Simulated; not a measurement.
Level of theory: DFT PBE, scalar-relativistic, plane waves, PAW. Cutoff 420 eV, Γ-centred meshes of about 0.25 Å⁻¹ or finer for metals and 0.3 Å⁻¹ for insulators (2π included), Gaussian smearing. Collinear spin where magnetic atoms keep a moment.

A search over trial structures of MoH4Cl gave this relaxed cell. It has ferromagnetic moments up to 0.3 μB.

```yaml
crystal:
  lattice:
    - [1.68657, 0.97374, 6.73127]
    - [-1.68657, 0.97374, 6.73127]
    - [0.00000, -1.94748, 6.73127]
  atoms:
    - { symbol: H, position: [0.61925, 0.11639, 0.61925] }
    - { symbol: H, position: [0.11639, 0.61925, 0.61925] }
    - { symbol: H, position: [0.61925, 0.61925, 0.11639] }
    - { symbol: H, position: [0.16088, 0.16088, 0.16088] }
    - { symbol: Mo, position: [0.07803, 0.07803, 0.07803] }
    - { symbol: Cl, position: [0.65620, 0.65620, 0.65620] }
```

Wave vectors count in units of this cell's reciprocal vectors.

Q: Is it a true minimum?

A: No. The phonons at Γ go imaginary, to 83i cm⁻¹ at q = (0.00, 0.00, 0.00). (Phonon run: 12×12×12 k mesh, Gaussian smearing of 0.10 eV.) With atoms moved at random and symmetry off, it falls by 123 meV/atom into P1 (No. 1). Conventional cell: a = 3.054 Å, b = 3.587 Å, c = 7.051 Å, α = 78.0°, β = 80.5°, γ = 65.2°. Around H on its first site lie 2 H at 1.65 Å, 2 Mo at 1.84–1.85 Å, 4 H at 2.03–2.09 Å, 2 H at 2.24–2.28 Å and 1 Cl at 2.87 Å; H on its second site is surrounded by 1 H at 1.51 Å, 1 Mo at 1.67 Å and 5 H at 2.03–2.17 Å; Mo is surrounded by 2 H at 1.65–1.67 Å, 3 H at 1.84–1.87 Å, 2 H at 2.06–2.07 Å and 2 Cl at 2.47 Å; Cl has 2 Mo at 2.47 Å, 1 H at 2.55 Å, 3 H at 2.87–3.02 Å and 2 Cl at 3.05 Å; 2 more sites not described.

```cif
data_structure
_symmetry_space_group_name_H-M 'P1'
_symmetry_Int_Tables_number 1
_cell_length_a 3.0540
_cell_length_b 3.5871
_cell_length_c 7.0509
_cell_angle_alpha 78.034
_cell_angle_beta 80.508
_cell_angle_gamma 65.199
_cell_volume 68.33
loop_
_atom_site_label
_atom_site_type_symbol
_atom_site_symmetry_multiplicity
_atom_site_Wyckoff_symbol
_atom_site_fract_x
_atom_site_fract_y
_atom_site_fract_z
_atom_site_occupancy
H1 H 1 a 0.44352 0.91837 0.37857 1
H2 H 1 a 0.73776 0.27297 0.45627 1
H3 H 1 a 0.19682 0.52323 0.25144 1
H4 H 1 a 0.96731 0.80784 0.45878 1
Mo1 Mo 1 a 0.90515 0.10063 0.24265 1
Cl1 Cl 1 a 0.49944 0.12696 0.96228 1
```

Weakly bound directions are ill-defined at this level, which has no dispersion term. Phonons of metals hang on the k mesh and the smearing.

Wall-clock times, where recorded: PBE cell relaxation (2 runs, 6 atoms), 70 s to 9.1 min each on 1 to 4 threads; PBE phonon run, 20 min on 3 threads. They ran on Arm Neoverse V1. Launch command of the longest: `dft run input.yaml --threads 3 --pin off --max-ram 7680MiB --backend cpu --events-out ev --progress --plain --runs-dir out`. This isn't a like-for-like benchmark. The hosts were shared, and the program was a development build.
